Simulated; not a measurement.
An input:

```yaml
crystal:
  lattice:
    - [4.7518084129, 0.0, 0.0]
    - [-2.3759042065, 4.1151867995, 0.0]
    - [0.0, 0.0, 2.7654405761]
  atoms:
    - { symbol: As, position: [1.0, 1.0, 0.0] }
    - { symbol: As, position: [0.3333333333, 0.6666666667, 0.5] }
    - { symbol: As, position: [0.6666666667, 0.3333333333, 0.5] }
hamiltonian:
  xc: lda
  pseudopotentials:
    kind: paw
    paw:
      As: "pseudopotentials/As.paw"
basis:
  ecutwfc: 420
  fft_grid_basis: typed
kpoints:
  mp_grid: { grid: [9, 9, 13], shift: [0, 0, 0] }
magnetization:
  spin_polarized: false
scf:
  occupations: { method: fermi_dirac, width: 0.1 }
  lower_state_search: "off"
output:
  stress: true
```

Output

```
Warning: the record states the generating functional pbe (its physics header spells it `PBE`), which answers neither for hamiltonian.xc's functional nor for the lda family's — results may be inconsistent (PPs are generated against a specific XC)
Engine: dft, x86_64-unknown-linux-gnu
Pseudopotentials: kind: paw
Pseudopotential: As, paw, valence charge 15, recommended cutoff 420 eV (normal) 
Functional definition: SPW92
  exchange = slater_x
  correlation = pw_c
Crystal: 3 atoms, lattice volume = 54.077 Å³
Basis set: ecut = 420 eV, 1035 PW (Γ)
Bands: 27, of which v1, the nominal top of the filled ones, is band 23 counted from 1 (22 counted from 0)
Symmetry: 24 space group operations
Space group: P6/mmm (ITA 191), of the structure as read, at distance tolerance 3.8e-5 Å
k-points: 84 of 1053
Non-local potential: As, projectors of the file, l = 0: 2, l = 1: 2, l = 2: 3, l = 3: 1
PAW form: soft (Blöchl's): semilocal exchange-correlation on the pseudo side does not see the compensation charge
PAW frozen core: As, regenerated for the run's functional, and the local potential with it (the file was generated under x = pbe(κ = 0.804, μ = 0.2195149727645171), c = pbe(β = 0.06672455060314922))
PAW one-centre angular grid: As, 590 points (default); XC on 64 Gauss nodes
Initial density: superposition of atomic densities (neutral atoms: chi_scale 0, normalization atom), corrected by the library's trained network
Initial wavefunctions: pseudopotential atomic-orbital guess
Functional: x = slater, c = lda
SCF iter   1: F=—  HF=-14319.832572 eV  |F-HF|=—  |Δ(HF+E_count)|=         —  Δρ=5.57e-3  dr2=1.14e-2  ethr=1.77e-3  ⟨swp⟩=5.2  Hψ=8662  notcnv=0
SCF iter   2: F=—  HF=-14319.828758 eV  |F-HF|=—  |Δ(HF+E_count)|=   3.81e-3  Δρ=3.33e-3  dr2=4.78e-3  ethr=2.54e-5  ⟨swp⟩=1.2  Hψ=3239  notcnv=0
SCF iter   3: F=—  HF=-14319.826968 eV  |F-HF|=—  |Δ(HF+E_count)|=   1.79e-3  Δρ=6.31e-4  dr2=2.61e-4  ethr=1.06e-5  ⟨swp⟩=2.0  Hψ=2904  notcnv=0
SCF iter   4: F=—  HF=-14319.826731 eV  |F-HF|=—  |Δ(HF+E_count)|=   2.37e-4  Δρ=2.82e-4  dr2=2.89e-5  ethr=5.79e-7  ⟨swp⟩=2.0  Hψ=4155  notcnv=0
SCF iter   5: F=—  HF=-14319.826713 eV  |F-HF|=—  |Δ(HF+E_count)|=   1.76e-5  Δρ=4.90e-5  dr2=8.46e-7  ethr=6.42e-8  ⟨swp⟩=2.0  Hψ=4139  notcnv=0
SCF iter   6: F=-14319.826713 eV  HF=-14319.826713 eV  |F-HF|=6.34e-9  |Δ(HF+E_count)|=   5.22e-7  Δρ=1.67e-5  dr2=7.99e-8  ethr=2.22e-10  ⟨swp⟩=4.9  Hψ=8579  notcnv=0
SCF 1 converged in 6 iterations: F = -14319.826713 eV  dr2 = 7.99e-8
SCF converged after 6 iterations
Free energy (F): -14319.826713 eV
Harris-Foulkes:  -14319.826713 eV  (|F-HF|=6.34e-9)
Internal energy: -14319.772511 eV  (E = F + TS)
E sigma→0 (E₀):  -14319.799612 eV
Entropy (-TS):   -0.054202 eV (-18.067 meV/atom)
Fermi energy:    13.097632 eV
--- Per-component energies (eV) ---
  E_band       = -593.213607
  E_kinetic    = 311.007063
  E_local      = -4244.701993  (includes V_loc(G=0)·N_el)
  E_nonlocal   = -1997.080322
  E_hartree    = 2446.453849
  E_xc         = -238.931388
  E_vxc        = -241.120286  (∫ρ·V_xc dr)
  E_paw        = -5257.848556  (= ΣΔE_a)
  E_vpaw       = 685.774745  (= ΣTr[D̂ρ^β])
  E_aug_tail   = 0.000023  (compensation charges beyond the density's cutoff)
  E_ewald      = -5344.896877
  E_core_change = 6.225690  (= ΣΔE_core)
  E_smearing   = -0.054202  (= −TS)
  E_closure    = -0.000000  (closes the sum)
  Σ components = -14319.826713   (vs F -14319.826713, Δ=0.00e0)
--- Stress (GPa, compression-positive) ---
       -0.728137       0.000000       0.000000
        0.000000      -0.728137       0.000000
        0.000000       0.000000       2.431482
  P = ⅓ Tr σ = 0.3251 GPa (3.251 kbar)
```

Timing: the run behind this (3 atoms in its input) took 2.7 s of wall time on 2 threads of Intel Xeon Platinum 8488C (Sapphire Rapids). The host was shared, and the program was a development build.
